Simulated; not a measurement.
# Transmission past a defect: Al wire along [110], 4 atoms a period, O placed on top of one Al, part 2 of 4

Aim: how much does this defect scatter, and at which energies?

DFT PBE, plane waves, PAW; relaxation of a wire's period (the session's first sound run).

So far. Step 2 (Relaxing the period): The cell's length comes to 2.578 Å with spin left out. Step 3 (The wire at its relaxed period): At the computed energy nearest the Fermi level there are 6 channels a spin, and the thermal average gives 5.33 G₀.

**4. Relaxing the junction**

This step: DFT PBE, plane waves, PAW; relaxation of a junction in a wire, ends held.

System of this step: Al wire along [110], 4 atoms a period, O placed on top of one Al. The cell holds 37 atoms: 36 Al and 1 O. Cell: a = 10.840 Å, b = 9.657 Å, c = 23.203 Å, α = 90.0°, β = 90.0°, γ = 90.0°. Regions: held atoms, 24 atoms (24 Al); free atoms, 13 atoms (12 Al and 1 O). Vacuum lies along a and b. The structure's axis is c.

13 atoms at the defect are free to relax, while 24 stay where the perfect wire has them, so that the ends still repeat as a lead. The cutoff is set under the files' recommended one to save time.

input.yaml reads:

```yaml
crystal:
  lattice:
    - [10.84, 0.0, 0.0]
    - [0.0, 9.657, 0.0]
    - [0.0, 0.0, 23.2031405679]
  atoms:
    - { symbol: Al, position: [0.309573755, 0.499985057, 0.0] }
    - { symbol: Al, position: [0.690426245, 0.499985057, 0.0] }
    - { symbol: Al, position: [0.5, 0.354680823, 0.055555556] }
    - { symbol: Al, position: [0.5, 0.645289291, 0.055555556] }
    - { symbol: Al, position: [0.309573755, 0.499985057, 0.111111111] }
    - { symbol: Al, position: [0.690426245, 0.499985057, 0.111111111] }
    - { symbol: Al, position: [0.5, 0.354680823, 0.166666667] }
    - { symbol: Al, position: [0.5, 0.645289291, 0.166666667] }
    - { symbol: Al, position: [0.309573755, 0.499985057, 0.222222222] }
    - { symbol: Al, position: [0.690426245, 0.499985057, 0.222222222] }
    - { symbol: Al, position: [0.5, 0.354680823, 0.277777778] }
    - { symbol: Al, position: [0.5, 0.645289291, 0.277777778] }
    - { symbol: Al, position: [0.309573755, 0.499985057, 0.333333333] }
    - { symbol: Al, position: [0.690426245, 0.499985057, 0.333333333] }
    - { symbol: Al, position: [0.5, 0.354680823, 0.388888889] }
    - { symbol: Al, position: [0.5, 0.645289291, 0.388888889] }
    - { symbol: Al, position: [0.309573755, 0.499985057, 0.444444444] }
    - { symbol: Al, position: [0.690426245, 0.499985057, 0.444444444] }
    - { symbol: Al, position: [0.5, 0.354680823, 0.5] }
    - { symbol: Al, position: [0.5, 0.645289291, 0.5] }
    - { symbol: Al, position: [0.309573755, 0.499985057, 0.555555556] }
    - { symbol: Al, position: [0.690426245, 0.499985057, 0.555555556] }
    - { symbol: Al, position: [0.5, 0.354680823, 0.611111111] }
    - { symbol: Al, position: [0.5, 0.645289291, 0.611111111] }
    - { symbol: Al, position: [0.309573755, 0.499985057, 0.666666667] }
    - { symbol: Al, position: [0.690426245, 0.499985057, 0.666666667] }
    - { symbol: Al, position: [0.5, 0.354680823, 0.722222222] }
    - { symbol: Al, position: [0.5, 0.645289291, 0.722222222] }
    - { symbol: Al, position: [0.309573755, 0.499985057, 0.777777778] }
    - { symbol: Al, position: [0.690426245, 0.499985057, 0.777777778] }
    - { symbol: Al, position: [0.5, 0.354680823, 0.833333333] }
    - { symbol: Al, position: [0.5, 0.645289291, 0.833333333] }
    - { symbol: Al, position: [0.309573755, 0.499985057, 0.888888889] }
    - { symbol: Al, position: [0.690426245, 0.499985057, 0.888888889] }
    - { symbol: Al, position: [0.5, 0.354680823, 0.944444444] }
    - { symbol: Al, position: [0.5, 0.645289291, 0.944444444] }
    - { symbol: O, position: [0.13706453, 0.499971224, 0.444444444], spin: 0.4 }
magnetization:
  spin_polarized: true
kpoints:
  mp_grid: { grid: [1, 1, 2] }
scf:
  occupations: { method: fermi_dirac, width: 0.1 }
hamiltonian:
  xc: pbe
relax:
  constraints:
    - { sites: [0, 1, 2, 3, 4, 5, 6, 7, 8, 9, 10, 11, 24, 25, 26, 27, 28, 29, 30, 31, 32, 33, 34, 35] }
  f_tol: 0.06
  max_steps: 35
basis:
  ecutwfc: "350 eV"
```

On the command line:

```
dft run input.yaml --threads 4 --pin off --max-ram 16384MiB --backend cpu --events-out ev --progress --plain --runs-dir out
```

Numbers of over 12 decimals in the logs are rounded to 6 here.

The program printed:

```text
Warning: at least one further symmetry operation maps every atom of the structure, as the run holds it, onto an atom to within 2.69e-5 (fractional), and is not used: no operation is sought that the atoms, as the run holds them, miss by more than 2.00e-5, twice crystal.symmetry.tolerance (1.0e-5). The run uses 2 unitary operations. The run imposes no operation that its atoms and lattice do not hold. Figures that only  [...]
[...]
Warning: crystal.symmetry: narrowed to the stabiliser of the relax constraints — unitary ops 2 → 1; lowered at sites 10, 11, 22, 23 (the operations that carried what is held of a site onto what its image site leaves free; the constrained walk keeps no symmetry that its constraints do not admit)
[...]
Crystal: 37 atoms, lattice volume = 2428.948 Å³
Basis set: ecut = 350 eV, 36151 PW (Γ), exchange–correlation on 144×120×288 points (8 copies of the dense FFT grid, shifted against one another)
Bands: 95, of which v1, the nominal top of the filled ones, is band 57 counted from 1 (56 counted from 0)
Symmetry: 1 space group operations
k-points: 2
[...]
Starting moments: Σ|m| = 0.4 μB on 1 of 37 sites
[...]
SCF iter   1: F=—  HF=-19905.159635 eV  |F-HF|=—  |Δ(HF+E_count)|=         —  Δρ=1.51e-2 (↑1.21e-2 ↓1.51e-2)  dr2=5.47e1  dr2_m=1.06e-1  M=0.025 μB ∫|m|=0.099 μB  β_m=0.30  ethr=3.10e-3  ⟨swp⟩=9.5  Hψ=2432  notcnv=0
[...]
spin=Collinear: LDOS preconditioning applied to the charge; magnetization (m = ρ↑ − ρ↓) channel mixes plain (no charge-response kernel on spin).
SCF iter   2: F=—  HF=-19895.116101 eV  |F-HF|=—  |Δ(HF+E_count)|=    1.00e1  Δρ=7.79e-3 (↑6.34e-3 ↓7.79e-3)  dr2=1.54e1  dr2_m=4.17e-2  M=0.041 μB ∫|m|=0.137 μB  β_m=0.30  ethr=3.10e-3  ⟨swp⟩=3.0  Hψ=956  notcnv=0  defer=22
[...]
SCF iter  11: F=—  HF=-19891.671496 eV  |F-HF|=—  |Δ(HF+E_count)|=   3.23e-4  Δρ=2.33e-4 (↑2.23e-4 ↓2.33e-4)  dr2=1.66e-5  dr2_m=1.16e-3  M=0.038 μB ∫|m|=0.108 μB  β_m=0.30  ethr=7.06e-8  ⟨swp⟩=4.8  Hψ=1054  notcnv=0
[...]
spin-set hold released at iteration 11 (site moments contracting): the magnetisation degrees of freedom join the quasi-Newton model from the next iteration; the mixer history was flushed
SCF iter  12: F=—  HF=-19891.671741 eV  |F-HF|=—  |Δ(HF+E_count)|=   2.46e-4  Δρ=2.04e-4 (↑1.94e-4 ↓2.04e-4)  dr2=1.17e-5  dr2_m=8.78e-4  M=0.034 μB ∫|m|=0.098 μB  β_m=0.32  ethr=1.45e-8  ⟨swp⟩=4.0  Hψ=1073  notcnv=0
[...]
SCF iter  16: F=-19891.672636 eV  HF=-19891.672636 eV  |F-HF|=8.88e-10  |Δ(HF+E_count)|=   1.62e-6  Δρ=2.12e-6 (↑1.50e-6 ↓2.12e-6)  dr2=1.41e-7  dr2_m=4.09e-8  M=0.002 μB ∫|m|=0.003 μB  ethr=6.30e-10  ⟨swp⟩=2.5  Hψ=637  notcnv=0
WARN: the starting moments were not kept: the SCF closed with an absolute magnetisation of 2.8e-3 μB, where they sum to 0.4 μB in size (1 site). That is at most 0.1 of that sum. Measured as dr2_m measures the in/out step, that magnetisation stands 1.3e-7 eV from none, at or under the dr2_threshold of 9.0e-5 eV: it is no larger than a step whose dr2_m would equal this threshold. The system may hold no moment; this SCF [...]
SCF 1 converged in 16 iterations: F = -19891.672636 eV  dr2 = 1.41e-7
[...]
relax step   1: F+E_penalty+E_count = -19891.67263646 eV  Δ(F+E_penalty+E_count) = +0.000e0 eV  max|allowed force component| = 3.678e0 eV/Å  Δτ_max = 0.0000 Å  (16 SCF iters, dr2 threshold 9.00e-5 eV, accepted)
[...]
Starting moments: Σ|m| = 0.4 μB on 1 of 37 sites; this step starts from the density that it was given
[...]
SCF iter   1: F=—  HF=-19892.116475 eV  |F-HF|=—  |Δ(HF+E_count)|=         —  Δρ=2.08e-3 (↑1.84e-3 ↓2.08e-3)  dr2=3.30e-1  dr2_m=1.72e-2  M=0.004 μB ∫|m|=0.027 μB  β_m=0.30  ethr=2.50e-4  ⟨swp⟩=1.8  Hψ=1349  notcnv=0  defer=2
eigensolver tolerance schedule calibrated: the retry pair's looser diagonalisation under-reported the residual by θ = 0.14 (0.13/decade); ethr = c·dr2/N_el runs at the constant in force after the calibration composes with the one it found (an armed cap, an earlier calibration), c = 6.2e-2
[...]
SCF iter   2: F=—  HF=-19892.071005 eV  |F-HF|=—  |Δ(HF+E_count)|=   4.55e-2  Δρ=1.24e-3 (↑1.18e-3 ↓1.24e-3)  dr2=9.63e-2  dr2_m=9.28e-3  M=0.004 μB ∫|m|=0.024 μB  β_m=0.51  ethr=1.81e-4  ⟨swp⟩=2.0  Hψ=514  notcnv=0  defer=2
[...]
SCF iter   8: F=-19892.061983 eV  HF=-19892.061983 eV  |F-HF|=4.57e-9  |Δ(HF+E_count)|=   2.18e-7  Δρ=9.64e-7 (↑8.89e-7 ↓9.64e-7)  dr2=1.93e-8  dr2_m=1.72e-8  M=0.000 μB ∫|m|=0.001 μB  ethr=8.90e-11  ⟨swp⟩=1.0  Hψ=1139  notcnv=0
the starting moments were not kept: the SCF closed with an absolute magnetisation of 7.4e-4 μB, where they sum to 0.4 μB in size (1 site). That is at most 0.1 of that sum. Measured as dr2_m measures the in/out step, that magnetisation stands 3.8e-8 eV from none, at or under the dr2_threshold of 1.0e-4 eV: it is no larger than a step whose dr2_m would equal this threshold.
SCF 2 converged in 8 iterations: F = -19892.061983 eV  dr2 = 1.93e-8
relax step   2: F+E_penalty+E_count = -19892.06198318 eV  Δ(F+E_penalty+E_count) = -3.893e-1 eV  max|allowed force component| = 2.325e0 eV/Å  Δτ_max = 0.1939 Å  (8 SCF iters, dr2 threshold 1.00e-4 eV, accepted)
SCF iter   1: F=—  HF=-19892.260253 eV  |F-HF|=—  |Δ(HF+E_count)|=         —  Δρ=2.38e-3 (↑2.04e-3 ↓2.38e-3)  dr2=4.54e-1  dr2_m=1.74e-2  M=0.002 μB ∫|m|=0.046 μB  β_m=0.30  ethr=2.74e-3  ⟨swp⟩=4.2  Hψ=943  notcnv=0
[...]
SCF iter   7: F=-19892.159298 eV  HF=-19892.159298 eV  |F-HF|=5.68e-8  |Δ(HF+E_count)|=   2.13e-7  Δρ=2.07e-6 (↑1.28e-6 ↓2.07e-6)  dr2=1.77e-7  dr2_m=4.69e-8  M=0.000 μB ∫|m|=0.001 μB  ethr=1.24e-9  ⟨swp⟩=1.0  Hψ=1088  notcnv=0
[...]
SCF 3 converged in 7 iterations: F = -19892.159298 eV  dr2 = 1.77e-7
[...]
relax step   3: F+E_penalty+E_count = -19892.15929840 eV  Δ(F+E_penalty+E_count) = -9.732e-2 eV  max|allowed force component| = 1.854e0 eV/Å  Δτ_max = 0.1951 Å  (7 SCF iters, dr2 threshold 1.00e-4 eV, accepted)
[... from here on, the SCF cycles and remarks between the steps are left out ...]
relax step   4: F+E_penalty+E_count = -19892.24271856 eV  Δ(F+E_penalty+E_count) = -8.342e-2 eV  max|allowed force component| = 3.909e-1 eV/Å  Δτ_max = 0.1339 Å  (6 SCF iters, dr2 threshold 1.00e-4 eV, accepted)
relax step   5: F+E_penalty+E_count = -19892.41342184 eV  Δ(F+E_penalty+E_count) = -1.707e-1 eV  max|allowed force component| = 1.106e0 eV/Å  Δτ_max = 0.1960 Å  (8 SCF iters, dr2 threshold 9.55e-6 eV, accepted)
relax step   6: F+E_penalty+E_count = -19892.81115303 eV  Δ(F+E_penalty+E_count) = -3.977e-1 eV  max|allowed force component| = 1.926e0 eV/Å  Δτ_max = 0.1937 Å  (7 SCF iters, dr2 threshold 7.65e-5 eV, accepted)
relax step   7: F+E_penalty+E_count = -19893.40304330 eV  Δ(F+E_penalty+E_count) = -5.919e-1 eV  max|allowed force component| = 2.357e0 eV/Å  Δτ_max = 0.1997 Å  (7 SCF iters, dr2 threshold 1.00e-4 eV, accepted)
relax step   8: F+E_penalty+E_count = -19893.95064496 eV  Δ(F+E_penalty+E_count) = -5.476e-1 eV  max|allowed force component| = 8.867e-1 eV/Å  Δτ_max = 0.1950 Å  (6 SCF iters, dr2 threshold 1.00e-4 eV, accepted)
relax step   9: F+E_penalty+E_count = -19894.15729055 eV  Δ(F+E_penalty+E_count) = -2.066e-1 eV  max|allowed force component| = 6.084e-1 eV/Å  Δτ_max = 0.1947 Å  (6 SCF iters, dr2 threshold 1.00e-4 eV, accepted)
relax step  10: F+E_penalty+E_count = -19894.25217639 eV  Δ(F+E_penalty+E_count) = -9.489e-2 eV  max|allowed force component| = 1.000e-1 eV/Å  Δτ_max = 0.2000 Å  (7 SCF iters, dr2 threshold 5.24e-5 eV, accepted)
relax step  11: F+E_penalty+E_count = -19894.25466959 eV  Δ(F+E_penalty+E_count) = -2.493e-3 eV  max|allowed force component| = 3.545e-2 eV/Å  Δτ_max = 0.0277 Å  (8 SCF iters, accepted)
relax step  12: F+E_penalty+E_count = -19894.24833563 eV  Δ(F+E_penalty+E_count) = +6.334e-3 eV  max|allowed force component| = 1.312e-1 eV/Å  Δτ_max = 0.1119 Å  (9 SCF iters, rejected (line search))
relax step  13: F+E_penalty+E_count = -19894.25526605 eV  Δ(F+E_penalty+E_count) = -5.965e-4 eV  max|allowed force component| = 6.625e-2 eV/Å  Δτ_max = 0.0337 Å  (8 SCF iters, accepted)
SCF iter   1: F=—  HF=-19894.255480 eV  |F-HF|=—  |Δ(HF+E_count)|=         —  Δρ=1.74e-4 (↑1.13e-4 ↓1.74e-4)  dr2=1.85e-3  dr2_m=1.37e-4  M=0.000 μB ∫|m|=0.002 μB  β_m=0.30  ethr=5.62e-5  ⟨swp⟩=2.0  Hψ=850  notcnv=0  defer=2
[...]
SCF iter   6: F=-19894.255194 eV  HF=-19894.255194 eV  |F-HF|=7.31e-10  |Δ(HF+E_count)|=   1.49e-7  Δρ=3.84e-7 (↑3.73e-7 ↓3.84e-7)  dr2=1.30e-8  dr2_m=8.65e-11  M=0.000 μB ∫|m|=0.000 μB  ethr=8.77e-11  ⟨swp⟩=4.0  Hψ=1102  notcnv=0
[...]
SCF 14 converged in 6 iterations: F = -19894.255194 eV  dr2 = 1.30e-8
relax step  14: F+E_penalty+E_count = -19894.25519434 eV  Δ(F+E_penalty+E_count) = +7.171e-5 eV  max|allowed force component| = 2.376e-2 eV/Å  Δτ_max = 0.0228 Å  (6 SCF iters, accepted)
SCF converged after 6 iterations
Magnetization: 0.0000 μB (57.0000 up, 57.0000 down)
Absolute magnetization: 0.0000 μB (∫|ρ↑−ρ↓|, with the PAW one-centre terms)
[...]
Per-site moments (μB) at R_I (Å): [(-1.1878330451985102e-7, 1.063477), (1.1685135210190673e-7, 1.063477), (-2.045863354768024e-8, 1.063477), (5.084828606077619e-8, 1.063477), (-6.922555191464637e-8, 1.063477), (-6.442235987595367e-8, 1.063477), (1.3461604806722422e-7, 1.063477), (-1.0436322465346953e-7, 1.063477), (6.288256007518115e-8, 1.063477), (1.8370701398966124e-7, 1.061688), (-1.0289537205081224e-7, 1.063477), [...]
Free energy (F): -19894.255194 eV
[...]
Internal energy: -19893.660836 eV  (E = F + TS)
E sigma→0 (E₀):  -19893.958015 eV
Entropy (-TS):   -0.594358 eV (-16.064 meV/atom)
Fermi energy:    -1.111820 eV
[...]
--- Forces (eV/Å), atoms counted from 1 ---
  atom   1  Al     0.01956349     0.00102620     0.00917821
  atom   2  Al     0.01881891     0.00003850    -0.10048715
  atom   3  Al    -0.02339460    -0.02932161     0.01035599
  atom   4  Al    -0.02331057     0.02847587     0.00962561
  atom   5  Al    -0.05971077     0.00055287    -0.01169344
  atom   6  Al     0.07161988     0.00052327     0.20039805
  atom   7  Al    -0.01962988    -0.02375921     0.01082756
  atom   8  Al    -0.02055873     0.02114802     0.01256944
  atom   9  Al    -0.12852433     0.00066963    -0.07847089
  atom  10  Al    -0.01693555    -0.00026258    -0.15282917
  atom  11  Al     0.10886879    -0.12372062     0.06606164
  atom  12  Al     0.10610064     0.11783924     0.07066088
  atom  13  Al     0.00390194    -0.00943315    -0.01711304
  atom  14  Al     0.00060677     0.00142335     0.00186042
  atom  15  Al     0.00000484     0.00151321     0.00401921
  atom  16  Al    -0.00287908     0.01042025    -0.00528981
  atom  17  Al    -0.01374523     0.00293608     0.00145293
  atom  18  Al     0.00031671    -0.00152435     0.00095189
  atom  19  Al    -0.00205261    -0.00344441    -0.00600783
  atom  20  Al     0.00632362     0.00502536     0.00514306
  atom  21  Al     0.00565141    -0.00443358     0.00146504
  atom  22  Al     0.00191745     0.00015133     0.00010740
  atom  23  Al     0.00605749    -0.01161475     0.00494738
  atom  24  Al    -0.00232028    -0.00224799     0.00045816
  atom  25  Al    -0.00112443     0.00415313     0.04067445
  atom  26  Al     0.08990682     0.00155914    -0.09164629
  atom  27  Al    -0.03376439    -0.01888301    -0.01755895
  atom  28  Al    -0.03560957     0.02028788    -0.01635892
  atom  29  Al    -0.02389269    -0.00039258     0.01206445
  atom  30  Al    -0.02659429     0.00027056     0.06381827
  atom  31  Al    -0.01464207    -0.02714628     0.02437868
  atom  32  Al    -0.01436218     0.02904996     0.02249563
  atom  33  Al    -0.05427543    -0.00089577     0.01094388
  atom  34  Al     0.05926504    -0.00124311    -0.01954749
  atom  35  Al    -0.00249459    -0.02549188    -0.03820951
  atom  36  Al    -0.00285493     0.02688864    -0.03556350
  atom  37  O      0.02375648     0.00989242     0.00631591
  max |Σ_I F_I| component: 3.00e-5 eV/Å
--- Relaxed structure (14 steps of the walk, 13 accepted, 0 SCFs on fresh bases) ---
  F+E_penalty+E_count = -19894.25519434 eV   max|allowed force component| = 2.376e-2 eV/Å
  atoms:
    - { symbol: Al, position: [0.309573755, 0.499985, -6.756754821562264e-11] }
    - { symbol: Al, position: [0.690426245, 0.499985, -6.756754821562264e-11] }
    - { symbol: Al, position: [0.5, 0.354681, 0.055556] }
    - { symbol: Al, position: [0.5, 0.645289, 0.055556] }
    - { symbol: Al, position: [0.309573755, 0.499985, 0.111111] }
    - { symbol: Al, position: [0.690426245, 0.499985, 0.111111] }
    - { symbol: Al, position: [0.5, 0.354681, 0.166667] }
    - { symbol: Al, position: [0.5, 0.645289, 0.166667] }
    - { symbol: Al, position: [0.309573755, 0.499985, 0.222222] }
    - { symbol: Al, position: [0.690426245, 0.499985, 0.222222] }
    - { symbol: Al, position: [0.5, 0.354681, 0.277778] }
    - { symbol: Al, position: [0.5, 0.645289, 0.277778] }
    - { symbol: Al, position: [0.311656, 0.499502, 0.333364] }
    - { symbol: Al, position: [0.696964, 0.499735, 0.333104] }
    - { symbol: Al, position: [0.512452, 0.354879, 0.388747] }
    - { symbol: Al, position: [0.511399, 0.642967, 0.388750] }
    - { symbol: Al, position: [0.320744, 0.497741, 0.445755] }
    - { symbol: Al, position: [0.705027, 0.500040, 0.444082] }
    - { symbol: Al, position: [0.515361, 0.351896, 0.499672] }
    - { symbol: Al, position: [0.514495, 0.647443, 0.499530] }
    - { symbol: Al, position: [0.316931, 0.500911, 0.556412] }
    - { symbol: Al, position: [0.700527, 0.500570, 0.556197] }
    - { symbol: Al, position: [0.503911, 0.355116, 0.610981] }
    - { symbol: Al, position: [0.504260, 0.646127, 0.610979] }
    - { symbol: Al, position: [0.309573755, 0.499985, 0.666667] }
    - { symbol: Al, position: [0.690426245, 0.499985, 0.666667] }
    - { symbol: Al, position: [0.5, 0.354681, 0.722222] }
    - { symbol: Al, position: [0.5, 0.645289, 0.722222] }
    - { symbol: Al, position: [0.309573755, 0.499985, 0.777778] }
    - { symbol: Al, position: [0.690426245, 0.499985, 0.777778] }
    - { symbol: Al, position: [0.5, 0.354681, 0.833333] }
    - { symbol: Al, position: [0.5, 0.645289, 0.833333] }
    - { symbol: Al, position: [0.309573755, 0.499985, 0.888889] }
    - { symbol: Al, position: [0.690426245, 0.499985, 0.888889] }
    - { symbol: Al, position: [0.5, 0.354681, 0.944444] }
    - { symbol: Al, position: [0.5, 0.645289, 0.944444] }
    - { symbol: O, position: [0.209631, 0.497168, 0.391323] }
```

It took 3.7 min on 4 threads of Arm Neoverse V1, shared host; peak memory 3.5 GiB.

Relaxation path:

```csv
step,energy less that of the first step (eV),largest force component (eV/Å)
1,0.0000,3.6782
2,-0.3893,2.3246
3,-0.4867,1.8537
4,-0.5701,0.3909
5,-0.7408,1.1061
6,-1.1385,1.9258
7,-1.7304,2.3570
8,-2.2780,0.8867
9,-2.4847,0.6084
10,-2.5795,0.1000
11,-2.5820,0.0355
12,-2.5757,0.1312
13,-2.5826,0.0663
14,-2.5826,0.0238
```

Relaxation step 12 was tried and not accepted.

The atoms that moved most (Å):

```csv
atom,dx,dy,dz,length
O37,0.787,-0.027,-1.233,1.462
Al19,0.167,-0.027,-0.008,0.169
Al20,0.157,0.021,-0.011,0.159
Al18,0.158,0.001,-0.008,0.158
Al15,0.135,0.002,-0.003,0.135
Al17,0.121,-0.022,0.030,0.127
Al16,0.124,-0.022,-0.003,0.126
Al22,0.109,0.006,0.015,0.111
```

Numbers from this step:

```
energy at zero smearing : -19893.9580 eV
```

The largest force component on a free atom ends at 0.024 eV/Å, under the limit of 0.06. O ends nearest to Al at 1.74 Å and Al at 1.75 Å.

[end of part 2 of 4]

[Logs are printed without paths, hosts, clocks, repeated set-up lines and the standing remarks that a program may print on its own settings, such as how far it seeks lower states.]

[Hosts, paths, dates, database ids (printed as entryN), source tags and the programs' standing remarks are cut or masked in the printed files.]
